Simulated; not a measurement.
Computed with DFT PBE, scalar-relativistic, plane waves, PAW. Cutoff 420 eV, Γ-centred meshes of about 0.25 Å⁻¹ or finer for metals and 0.3 Å⁻¹ for insulators (2π included), Gaussian smearing. No spin polarisation.

All energies are static (0 K, no zero-point motion).

Compare these two cells of In3GaAs4, each relaxed at this level.

A.

```
CELL_PARAMETERS angstrom
2.14971 1.24113 14.06323
-2.14971 1.24113 14.06323
0.00000 -2.48227 14.06323
ATOMIC_POSITIONS crystal
In 0.50018 0.50018 0.50018
In 0.74801 0.74801 0.74801
In 0.25231 0.25231 0.25231
Ga 0.00008 0.00008 0.00008
As 0.18901 0.18901 0.18901
As 0.43691 0.43691 0.43691
As 0.94106 0.94106 0.94106
As 0.68443 0.68443 0.68443
```

B.

```
CELL_PARAMETERS angstrom
4.29187 0.00000 0.00000
0.00000 4.29187 0.00000
0.00000 0.00000 12.19249
ATOMIC_POSITIONS crystal
In 0.50000 0.50000 0.24152
In 0.50000 0.50000 0.75848
In 0.00000 0.00000 0.50000
Ga 0.00000 0.00000 0.00000
As 0.50000 0.00000 0.11146
As 0.00000 0.50000 0.88853
As 0.00000 0.50000 0.37073
As 0.50000 0.00000 0.62926
```

**Question.** Which placement of the atoms is lower in energy, and by how much?

**Answer.** They are level within the accuracy (5 meV/atom apart, with B the lower in these runs). The two share one framework of sites and differ in which element sits where. A has In and Ga ordered on zinc blende sites, space group R3m (No. 160), 28.1 Å³/atom and no gap on its mesh; B has In and Ga ordered on zinc blende sites, space group P-4m2 (No. 115), 28.1 Å³/atom and no gap. Counting As atoms around Ga and In (those within 1.25 times the shortest such distance or 1.15 times the sum of covalent radii, 1.27 where that leaves under three), A and B both have In 4, Ga 4. Both come from trial cells of a structure search.

The zero gap of R3m, P-4m2 may come from the functional, which often closes small gaps. Cells relaxed within their symmetry can be saddle points.

Timing: of two of the runs behind this (PBE cell relaxation; inputs of 8 atoms), the shorter took 6.6 min of wall time and the longer 8.4 min, on 1 to 4 threads of Arm Neoverse V1. Launch command of the longer: `dft run input.yaml --threads 4 --pin off --max-ram 10240MiB --backend cpu --events-out ev --progress --plain --runs-dir out`. The hosts were shared with other jobs. The program was a development build.
